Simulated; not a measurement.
Theory: DFT PBE, scalar-relativistic, plane waves, PAW. All cells share a 420 eV cutoff and Γ-centred k meshes spaced at most about 0.3 Å⁻¹ (2π included). No spin polarisation.

All energies are static (0 K, no zero-point motion).

Two forms of Be3Zn2Se5 were relaxed alike.

A.

```xyz
10
Lattice="-1.8997 1.8997 13.6555 1.8997 -1.8997 13.6555 1.8997 1.8997 -13.6555" Properties=species:S:1:pos:R:3 pbc="T T T"
Be    0.0000    0.0000    0.0000
Be    0.0000    0.0000   16.1714
Be    0.0000    0.0000   11.1396
Zn    0.0000    0.0000    5.2974
Zn    0.0000    0.0000   22.0136
Se    0.0000    1.8997    3.7532
Se    1.8997    0.0000    6.8278
Se    0.0000    1.8997    9.9023
Se    1.8997    0.0000   12.3992
Se    1.8997    0.0000    1.2563
```

B.

```xyz
10
Lattice="-1.9031 9.5900 2.6942 1.9031 -9.5900 2.6942 1.9031 9.5900 -2.6942" Properties=species:S:1:pos:R:3 pbc="T T T"
Be    1.9031    1.7763    2.6812
Be    0.0000    0.0000    5.3541
Be    1.9031   -1.7763    2.6812
Zn    0.0000   15.4283    0.0005
Zn    0.0000    3.7517    0.0005
Se    1.9031    3.6785    1.5133
Se    1.9031    7.8340    1.2514
Se    0.0000    1.7560    3.9457
Se    1.9031   -3.6785    1.5133
Se    1.9031    0.0000    1.2657
```

Task: Which would you expect to be lower, and how large is the difference?

Result: B is lower, by 3 meV/atom. A has Be and Zn ordered on zinc blende sites, space group I-4m2 (No. 119), 19.7 Å³/atom and a gap of 2.36 eV on its mesh; B has Be and Zn ordered on zinc blende sites, space group Imm2 (No. 44), 19.7 Å³/atom and a gap of 2.38 eV. In A, Be on a site of symmetry -4m2 is surrounded by 4 Se at 2.28 Å; Zn has 4 Se at 2.44–2.45 Å; Se on a site of symmetry 2mm has 2 Be at 2.27 Å and 2 Zn at 2.45 Å; 3 more sites not described. In B, around Be on a site of symmetry m lie 4 Se at 2.23–2.29 Å; Zn is surrounded by 4 Se at 2.43–2.46 Å; Se on a site of symmetry m is surrounded by 1 Be at 2.23 Å and 3 Zn at 2.43–2.46 Å; 3 more sites not described. Both come from invented guesses. Shaken at random and relaxed again, A came back. Shaken at random and relaxed again, B came back.

Kohn–Sham gaps at this level usually fall short of measured ones.
